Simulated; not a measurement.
AlIn₂Sb₃, ordered on the zincblende lattice (Imm2) with 6 atoms a cell, relaxed with r2SCAN. Space group Imm2 (No. 44), orthorhombic; conventional cell a = 4.544 Å, b = 13.619 Å, c = 6.423 Å, 33.12 Å³ an atom. Al is surrounded by 4 Sb at 2.67–2.71 Å; Sb is surrounded by 2 Al at 2.71 Å and 2 In at 2.84 Å; In is surrounded by 4 Sb at 2.82–2.84 Å; Sb is surrounded by 1 Al at 2.67 Å and 3 In at 2.82–2.84 Å.

```
Al Sb In
1.0
    -2.27194    6.80934    3.21169
     2.27194   -6.80934    3.21169
     2.27194    6.80934   -3.21169
Al Sb In
1 3 2
Cartesian
  0.0000 0.0000 -0.0015
  0.0000 6.8093 1.7409
  0.0000 2.1831 1.5374
  2.2719 4.6263 -1.6743
  0.0000 9.0524 0.0017
  0.0000 4.5663 0.0017
```

3 runs of the program on this cell differ in the functional (and in the settings that go with it). Levels are in eV from each run's valence top; v1 is the last filled band, c1 the first empty one.

Run A, mean stress -0.2 GPa (compression positive):
```tsv
point	v2	v1	c1	c2
Γ	-0.02	0.00	0.87	2.17
X	-0.66	-0.30	1.71	1.87
F₀	-2.07	-1.29	1.79	2.09
```

Run B, mean stress -0.3 GPa (compression positive):
```tsv
point	v2	v1	c1	c2
Γ	0.00	0.00	1.45	2.81
X	-0.68	-0.31	2.34	2.51
F₀	-2.11	-1.32	2.40	2.71
```

Run C, mean stress +1.4 GPa (compression positive):
```tsv
point	v2	v1	c1	c2
Γ	-0.03	0.00	0.17	1.59
X	-0.60	-0.28	1.18	1.33
F₀	-1.92	-1.21	1.26	1.56
```

Q: Match the runs to PBE, HSE06, PBE0.

A: A is HSE06, B is PBE0, C is PBE. In order of the gap: PBE 0.17, HSE06 0.87, PBE0 1.45 eV.

(Calculated; spin-unpolarised; the phase may be known or hypothetical.)

Spin-orbit coupling is left out, which matters wherever the heavy atoms make up the band edges.

The program warns that its thresholds are loose for a hybrid's stress.

Wall times with 6 atoms in the input: PBE band structure, 31 s; PBE relaxation, 43 s; r2SCAN relaxation, 1.8 min; HSE06 single point, 4.9 min; PBE0 single point, 5 min. They ran on 4 threads of Arm Neoverse V1. Launch command: `dft run input.yaml --threads 4 --pin off --max-ram 6451MiB --backend cpu --events-out ev --progress --plain --runs-dir out`. This isn't a like-for-like benchmark. The hosts were shared, so the times are rough. The program was a development build.
